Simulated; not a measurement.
HgSe:

```
Hg Se
1.0
    -1.93371    2.77790    3.23028
     1.93371   -2.77790    3.23028
     1.93371    2.77790   -3.23028
Hg Se
1 1
Direct
  0.00000 0.50000 0.50000
  0.00000 0.00000 0.00000
```

The cell was built by a generator and needn't be a form met in nature.

Program: an electronic-structure code. Alike in all runs: potentials or basis built-in PAW; no spin polarisation; cell as given; k mesh 4 × 4 × 4; cutoff (eV) 420; smearing fermi-dirac 0.05 eV; the mesh is coarse, so values aren't converged.

Q: Order these runs on this cell by their band gap on the k mesh, lowest first.
A. level HSE06 form with a typed share of exact exchange; screening (1/Å) 0.1; share of exact exchange 0.25
B. level PBEsol0; points for each segment of the path 4
C. level HSE06 form with a typed share of exact exchange; screening (1/Å) 0.3; share of exact exchange 0.25
D. level HSE06 form with a typed share of exact exchange; screening (1/Å) 0.2; share of exact exchange 0.25
E. level HSE06 form with a typed share of exact exchange; screening (1/Å) 0.6; share of exact exchange 0.25

A: E (2.26 eV), C (2.56 eV), D (2.76 eV), A (3.05 eV), B (3.35 eV).

Caveats: all runs use coarse meshes; spin-orbit coupling is left out, which moves the levels of the heavy elements.

A k mesh can miss the band edges.

Cost: 5 timed runs behind this (inputs of 2 atoms) took 14 to 46 s of wall time each (median 34 s), on one NVIDIA H100 GPU, with 2 threads of AMD EPYC 7R13 (Zen 3). Of these: PBEsol0 band structure, 46 s. The hosts were shared, and the program was a development build.
